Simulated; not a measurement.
Computed with DFT PBE, scalar-relativistic, plane waves, PAW. Cutoff 420 eV, Γ-centred meshes of about 0.25 Å⁻¹ or finer for metals and 0.3 Å⁻¹ for insulators (2π included), Gaussian smearing. No spin polarisation.

All energies are static (0 K, no zero-point motion).

Compare these two cells of Zn3SnO, each relaxed at this level.

A.

```xyz
10
Lattice="10.8096 0.0000 0.0000 0.0000 3.0956 0.0000 0.0000 0.0000 5.1401" Properties=species:S:1:pos:R:3 pbc="T T T"
Zn    0.1360    1.5478    1.1971
Zn   10.6736    1.5478    3.9429
Zn    5.2688    1.5478    1.1971
Zn    5.5408    1.5478    3.9429
Zn    2.7024    0.0000    2.5176
Zn    8.1072    0.0000    2.6225
Sn    2.7024    1.5478    5.0555
Sn    8.1072    1.5478    0.0846
O     0.0000    0.0000    2.5700
O     5.4048    0.0000    2.5700
```

B.

```xyz
5
Lattice="3.2517 0.0000 0.0000 -1.6258 2.8160 0.0000 0.0000 0.0000 9.5228" Properties=species:S:1:pos:R:3 pbc="T T T"
Zn    0.0000    0.0000    2.0614
Zn    0.0000    1.8774    8.8305
Zn    1.6258    0.9387    6.7810
Sn    0.0000    1.8774    4.2938
O     0.0000    0.0000    0.1262
```

**Question.** Which is lower in energy, and by how much?

**Answer.** B is lower, by 42 meV/atom. A has space group Pmma (No. 51), 17.2 Å³/atom and no gap on its mesh; B has space group P3m1 (No. 156), 17.4 Å³/atom and no gap. In A, Zn on a site of symmetry m is surrounded by 2 O at 2.07 Å, 1 Zn at 2.41 Å, 1 Zn at 2.76 Å, 1 Sn at 2.87 Å, 1 Sn at 3.05 Å, 2 Zn at 3.10 Å, 2 Zn at 3.27 Å and 2 Zn at 3.53 Å; Sn is surrounded by 8 Zn at 2.87–3.05 Å and 2 Sn at 3.10 Å; O has 4 Zn at 2.07 Å and 2 Zn at 2.70 Å; 1 more site not described. In B, Zn on its first site is surrounded by 1 O at 1.94 Å and 3 Sn at 2.92 Å; around Sn lie 3 Zn at 2.92 Å, 3 Zn at 3.12 Å and 6 Sn at 3.25 Å; O has 4 Zn at 1.94–2.05 Å, 6 O at 3.25 Å and 3 Zn at 3.43 Å; 2 more sites not described. Both come from trial cells of a structure search.

Cells relaxed within their symmetry can be saddle points.

Run times: of two of the runs behind this (PBE cell relaxation; inputs of 5 to 10 atoms), the shorter needed 4.3 min of wall time and the longer 6.2 min, on one thread of Arm Neoverse V2. Launch command: `dft run input.yaml --threads 1 --pin off --max-ram 2560MiB --backend cpu --events-out ev --progress --plain --runs-dir out`. The hosts were shared, and the program was a development build.
